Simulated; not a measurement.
A crystal relaxed with r2SCAN in a PAW code has space group P-4m2 (No. 115) and a = 3.160 Å, c = 8.919 Å.

| atom | site | x | y | z |
| --- | --- | --- | --- | --- |
| Al | 1a | 0.0000 | 0.0000 | 0.0000 |
| N | 2g | 0.0000 | 0.5000 | 0.1176 |
| Xx | 2f | 0.5000 | 0.5000 | 0.2459 |
| N | 2g | 0.5000 | 0.0000 | 0.3731 |
| Xx | 1d | 0.0000 | 0.0000 | 0.5000 |

The r2SCAN gap is direct at Γ: 2.71 eV. With PBE the gap is 2.25 eV and direct, at Γ. Meshes: r2SCAN 8×8×4, PBE 8×8×4. r2SCAN's ε∞ is 5.1 along all three axes, to this precision.

Task: Which element is Xx?
A. B
B. In
C. Tl
D. Ga

Result: D. Xx is Ga: AlGa3N4, ordered on the zincblende lattice (P-4m2) with 8 atoms a cell. Al is surrounded by 4 N at 1.90 Å; N is surrounded by 2 Al at 1.90 Å and 2 Ga at 1.95 Å; Ga is surrounded by 4 N at 1.94–1.95 Å; N is surrounded by 4 Ga at 1.94 Å; Ga is surrounded by 4 N at 1.94 Å.

No spin polarisation and no zero-point or thermal motion; the cell was built from a prototype and may be hypothetical.

Run times: 5 timed runs behind this (inputs of 8 atoms) took 8.5 s to 2 min of wall time each (median 38 s), on 4 threads of Arm Neoverse V1. The hosts were shared with other jobs. The program was a development build.
